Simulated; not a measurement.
Input

```yaml
crystal:
  lattice:
    - [0.0, 1.8528369116, 1.8528369116]
    - [1.8528369116, 0.0, 1.8528369116]
    - [1.8528369116, 1.8528369116, 0.0]
  atoms:
    - { symbol: Os, position: [0.0, 0.0, 0.0] }
hamiltonian:
  xc: revpbe
  pseudopotentials:
    kind: paw
    paw:
      Os: "pseudopotentials/Os.paw"
basis:
  ecutwfc: 420
  fft_grid_basis: typed
kpoints:
  mp_grid: { grid: [16, 16, 16], shift: [0, 0, 0] }
magnetization:
  spin_polarized: false
scf:
  occupations: { method: fermi_dirac, width: 0.1 }
  lower_state_search: "off"
output:
  stress: true
```

Output

```
Engine: dft, aarch64-unknown-linux-gnu
Pseudopotentials: kind: paw
Pseudopotential: Os, paw, valence charge 16, recommended cutoff 420 eV (normal) 
Functional definition: revPBE
  parameter kappa = 1.245
  parameter beta = 0.06672455060314922
  exchange = pbe_x(kappa = kappa, mu = beta*pi^2/3)
  correlation = pbe_c(beta = beta)
Crystal: 1 atoms, lattice volume = 12.722 Å³
Basis set: ecut = 420 eV, 259 PW (Γ)
Bands: 12, of which v1, the nominal top of the filled ones, is band 8 counted from 1 (7 counted from 0)
Symmetry: 48 space group operations
Space group: Fm-3m (ITA 225), of the structure as read, at distance tolerance 2.3e-5 Å
k-points: 145 of 4096
Non-local potential: Os, projectors of the file, l = 0: 3, l = 1: 2, l = 2: 2, l = 3: 1
PAW form: soft (Blöchl's): semilocal exchange-correlation on the pseudo side does not see the compensation charge
PAW frozen core: Os, regenerated for the run's functional, and the local potential with it (the file was generated under x = pbe(κ = 0.804, μ = 0.2195149727645171), c = pbe(β = 0.06672455060314922))
PAW one-centre angular grid: Os, 590 points (default); XC on 64 Gauss nodes
Initial density: superposition of atomic densities (neutral atoms: chi_scale 0, normalization atom), corrected by the library's trained network
Initial wavefunctions: pseudopotential atomic-orbital guess
Functional: x = revpbe(κ = 1.245, μ = 0.2195149727645171), c = pbe(β = 0.06672455060314922)
SCF iter   1: F=—  HF=-11393.483110 eV  |F-HF|=—  |Δ(HF+E_count)|=         —  Δρ=4.13e-3  dr2=5.18e-4  ethr=1.77e-3  ⟨swp⟩=5.0  Hψ=8788  notcnv=0
SCF iter   2: F=—  HF=-11393.482816 eV  |F-HF|=—  |Δ(HF+E_count)|=   2.94e-4  Δρ=1.95e-3  dr2=6.55e-5  ethr=3.24e-6  ⟨swp⟩=2.2  Hψ=3503  notcnv=0
SCF iter   3: F=—  HF=-11393.482982 eV  |F-HF|=—  |Δ(HF+E_count)|=   1.66e-4  Δρ=7.36e-4  dr2=1.03e-5  ethr=4.10e-7  ⟨swp⟩=2.5  Hψ=2637  notcnv=0
SCF iter   4: F=—  HF=-11393.483010 eV  |F-HF|=—  |Δ(HF+E_count)|=   2.78e-5  Δρ=3.78e-5  dr2=1.07e-7  ethr=6.45e-8  ⟨swp⟩=2.0  Hψ=2358  notcnv=0
iter 5 did not close the SCF: its close was put off for the readings that it lacked (scf_convergence_deferred on its scf_iter line)
SCF iter   5: F=-11393.483010 eV  HF=-11393.483010 eV  |F-HF|=3.95e-10  |Δ(HF+E_count)|=   1.29e-8  Δρ=6.84e-6  dr2=1.02e-9  ethr=6.67e-10  ⟨swp⟩=2.4  Hψ=2618  notcnv=0
SCF iter   6: F=-11393.483010 eV  HF=-11393.483010 eV  |F-HF|=6.37e-11  |Δ(HF+E_count)|=  4.46e-10  Δρ=8.98e-7  dr2=9.30e-11  ethr=6.36e-12  ⟨swp⟩=1.2  Hψ=5259  notcnv=0
SCF 1 converged in 6 iterations: F = -11393.483010 eV  dr2 = 9.30e-11
SCF converged after 6 iterations
Free energy (F): -11393.483010 eV
Harris-Foulkes:  -11393.483010 eV  (|F-HF|=6.37e-11)
Internal energy: -11393.460622 eV  (E = F + TS)
E sigma→0 (E₀):  -11393.471816 eV
Entropy (-TS):   -0.022388 eV (-22.388 meV/atom)
Fermi energy:    29.093943 eV
--- Per-component energies (eV) ---
  E_band       = -19.342294
  E_kinetic    = 567.912271
  E_local      = -688.267988  (includes V_loc(G=0)·N_el)
  E_nonlocal   = -1.342235
  E_hartree    = 299.604172
  E_xc         = -269.000950
  E_vxc        = -286.891425  (∫ρ·V_xc dr)
  E_paw        = -9021.896747  (= ΣΔE_a)
  E_vpaw       = -209.961534  (= ΣTr[D̂ρ^β])
  E_aug_tail   = -0.000053  (compensation charges beyond the density's cutoff)
  E_ewald      = -2280.451579
  E_core_change = -0.017512  (= ΣΔE_core)
  E_smearing   = -0.022388  (= −TS)
  E_closure    = -0.000000  (closes the sum)
  Σ components = -11393.483010   (vs F -11393.483010, Δ=0.00e0)
--- Stress (GPa, compression-positive) ---
       65.276936      -0.000000      -0.000000
        0.000000      65.276936      -0.000000
        0.000000      -0.000000      65.276936
  P = ⅓ Tr σ = 65.2769 GPa (652.769 kbar)
```

Timing: the revPBE equation of state behind this took 0.69 s (wall time) on 2 threads of Arm Neoverse V2. The host was shared, so the time is rough. The program was a development build.
